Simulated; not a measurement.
# Relaxing rhodium (A15)

These are results of an electronic-structure code, DFT, BLYP, plane waves (420 eV) with PAW, scalar-relativistic, not measurements. The PAW files were generated under PBE, with cores re-solved for the functional.

k-point mesh 6×6×6, Fermi-Dirac smearing 0.1 eV, no spin polarisation. Cell and atoms relax.

Starting structure:

```yaml
crystal:
  lattice:
    - [4.7916057449, 0.0, 0.0]
    - [0.0, 4.7916057449, 0.0]
    - [0.0, 0.0, 4.7916057449]
  atoms:
    - { symbol: Rh, position: [0.0, 0.0, 0.0] }
    - { symbol: Rh, position: [0.5, 0.5, 0.5] }
    - { symbol: Rh, position: [0.25, 0.0, 0.5] }
    - { symbol: Rh, position: [0.75, 0.0, 0.5] }
    - { symbol: Rh, position: [0.5, 0.25, 0.0] }
    - { symbol: Rh, position: [0.5, 0.75, 0.0] }
    - { symbol: Rh, position: [0.0, 0.5, 0.25] }
    - { symbol: Rh, position: [0.0, 0.5, 0.75] }
hamiltonian:
  xc: blyp
  pseudopotentials:
    kind: paw
    paw:
      Rh: "pseudopotentials/Rh.paw"
basis:
  ecutwfc: 420
  fft_grid_basis: typed
kpoints:
  mp_grid: { grid: [6, 6, 6], shift: [0, 0, 0] }
magnetization:
  spin_polarized: false
scf:
  occupations: { method: fermi_dirac, width: 0.1 }
relax:
  max_steps: 60
  f_tol: 0.01
  cell: {}
```

Task: What cell does the relaxation end in?

Result: Pm-3n with a = 4.976 Å; 15.40 Å³ per atom against 13.75 at the start (12.0 %).

Task: How much energy does the relaxation gain?

Result: 134.7 meV per atom.

Path of the relaxation (the plane waves are chosen anew near the end, which can shift the energy a little):

```json
{"step": "0", "E − E(final) (meV/atom)": "134.68", "V (Å³/atom)": "13.752", "P (GPa)": "29.46", "max force (eV/Å)": "0.000"}
{"step": "1", "E − E(final) (meV/atom)": "9.94", "V (Å³/atom)": "15.862", "P (GPa)": "-5.51", "max force (eV/Å)": "0.000"}
{"step": "2", "E − E(final) (meV/atom)": "1.73", "V (Å³/atom)": "15.488", "P (GPa)": "-1.23", "max force (eV/Å)": "0.000"}
{"step": "3", "E − E(final) (meV/atom)": "1.30", "V (Å³/atom)": "15.384", "P (GPa)": "0.08", "max force (eV/Å)": "0.000"}
{"step": "4", "E − E(final) (meV/atom)": "1.30", "V (Å³/atom)": "15.390", "P (GPa)": "0.00", "max force (eV/Å)": "0.000"}
{"step": "5", "E − E(final) (meV/atom)": "0.00", "V (Å³/atom)": "15.390", "P (GPa)": "0.09", "max force (eV/Å)": "0.000"}
{"step": "6", "E − E(final) (meV/atom)": "0.00", "V (Å³/atom)": "15.397", "P (GPa)": "0.00", "max force (eV/Å)": "0.000"}
{"step": "7", "E − E(final) (meV/atom)": "0.00", "V (Å³/atom)": "15.397", "P (GPa)": "0.00", "max force (eV/Å)": "0.000"}
```

Cost: the BLYP relaxation behind this (8 atoms in its input) took 23 s of wall time on 4 threads of Arm Neoverse V1, with a peak memory of 0.59 GiB. Launch command: `dft run input.yaml --threads 4 --pin off --max-ram 8192MiB --backend cpu --events-out ev --progress --plain --runs-dir out`. The host was shared, and the program was a development build.
